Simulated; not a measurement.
# Guessed and relaxed cells of Ge2Pt3

Recipe of this trial structure of Ge2Pt3: random cell by space group and Wyckoff sites (Pm-3m, No. 221). The dimensions are guesses.

start.cif

```cif
data_structure
_symmetry_space_group_name_H-M 'P 1'
_symmetry_Int_Tables_number 1
_cell_length_a 4.5973
_cell_length_b 4.5973
_cell_length_c 4.5973
_cell_angle_alpha 90.000
_cell_angle_beta 90.000
_cell_angle_gamma 90.000
_cell_volume 97.16
loop_
_atom_site_label
_atom_site_type_symbol
_atom_site_fract_x
_atom_site_fract_y
_atom_site_fract_z
_atom_site_occupancy
Ge1 Ge 0.00000 0.00000 0.00000 1
Ge2 Ge 0.50000 0.50000 0.50000 1
Pt1 Pt 0.00000 0.50000 0.50000 1
Pt2 Pt 0.50000 0.00000 0.50000 1
Pt3 Pt 0.50000 0.50000 0.00000 1
```

Computed with an electronic-structure code, DFT PBE, scalar-relativistic, plane waves, PAW. Cutoff 420 eV, Gaussian smearing, Γ-centred meshes. Cell and atoms relax first on a coarse mesh and then on a finer one. In between, the cell is made exact in the group found at 0.06 Å. In metals the finer mesh still leaves noise of several meV/atom or more. The steps can't lower the symmetry of their start. No spin polarisation.

end.cif

```cif
data_structure
_symmetry_space_group_name_H-M 'P 1'
_symmetry_Int_Tables_number 1
_cell_length_a 4.6757
_cell_length_b 4.6757
_cell_length_c 4.6757
_cell_angle_alpha 90.000
_cell_angle_beta 90.000
_cell_angle_gamma 90.000
_cell_volume 102.22
loop_
_atom_site_label
_atom_site_type_symbol
_atom_site_fract_x
_atom_site_fract_y
_atom_site_fract_z
_atom_site_occupancy
Ge1 Ge 0.00000 0.00000 0.00000 1
Ge2 Ge 0.50000 0.50000 0.50000 1
Pt1 Pt 0.00000 0.50000 0.50000 1
Pt2 Pt 0.50000 0.00000 0.50000 1
Pt3 Pt 0.50000 0.50000 0.00000 1
```

The symmetry stays Pm-3m (No. 221). The volume per atom grows by 5.2 %, from 19.4 to 20.4 Å³. The shortest distance goes from 2.30 Å (Ge–Pt) to 2.34 Å (Ge–Pt).

- Volume per atom: 20.44 Å³
- Density: 11.87 g/cm³
- Energy over the elements: +0.43 eV/atom
- Gap on the 8×8×8 mesh of the 5-atom cell: 0 eV (a metal)

Energies over the elements count from the elements' standard structures at the same level, with no fitted energy shifts. A positive value: parting into the elements would lower its energy.

The last run used Gaussian smearing of 0.10 eV. These runs have no spin–orbit coupling, which can matter for Pt. Symmetry constrained the relaxation, so the result can be a saddle point. In all, the 3 runs took 110 s on 1 thread of Intel(R) Xeon(R) Processor @ 2.50GHz (Skylake/Cascade Lake) (shared host). Another cell of Ge2Pt3 relaxed alike, in P4mm, lies 0.80 eV/atom lower, so this cell isn't the stable form at this level.
